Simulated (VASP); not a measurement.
Crystal: CrN.

```
Cr N
1.0
     2.60648    0.00000    0.00000
     0.00000    2.60648    0.00000
     0.00000    0.00000    2.60648
Cr N
1 1
Direct
  0.00000 0.00000 0.00000
  0.50000 0.50000 0.50000
```

The cell comes from a database or a generator and needn't be the stable form of this composition.

Base run:

| Property | Result |
| --- | --- |
| Program | VASP 6.6.1 |
| Functional | PBEsol |
| Potentials or basis | VASP PAW PBE potentials, release 64 (Cr_pv, N) |
| Cutoff | 520 eV |
| k mesh | 7 × 7 × 7 |
| Occupations | gaussian, width 0.05 eV |
| Spin | collinear spin, ferromagnetic start |
| Starting moments | [3.0, 0.0] μB |
| Hubbard terms | Cr d U = 2 eV |

Its results: band gap on the k mesh none (metal or under the smearing width); pressure -31.2 GPa; net moment 1.29 μB per cell; site moments Cr +1.63; N -0.32 μB.

**Question.** The run is repeated on the same cell with these changes: hubbard terms from Cr d U = 2 eV to Cr d U = 4 eV; further incar settings from ALGO = Fast; EDIFF = 1e-06; NBANDS = 20 to ALGO = Fast; EDIFF = 1e-06. What comes out?

**Answer.** Band gap on the k mesh none (metal or under the smearing width); pressure 11.7 GPa; net moment 3.00 μB per cell; site moments Cr +3.51; N -0.51 μB.

Caveats: the PAW data sets were made with another functional, which shifts forces and pressure a little; a cell with one magnetic atom can't hold antiferromagnetic order, which such compounds often take; the pressure on the cell as given is tens of GPa (some runs).

Run times: of two timed runs behind this (PBEsol+U single point; inputs of 2 atoms), the shorter needed 7 s of wall time and the longer 7.6 s, on one MPI rank of Intel Xeon 6975P-C (Granite Rapids). Launch command: `mpirun -np 1 vasp_std > vasp.out`. The hosts were shared with other jobs.
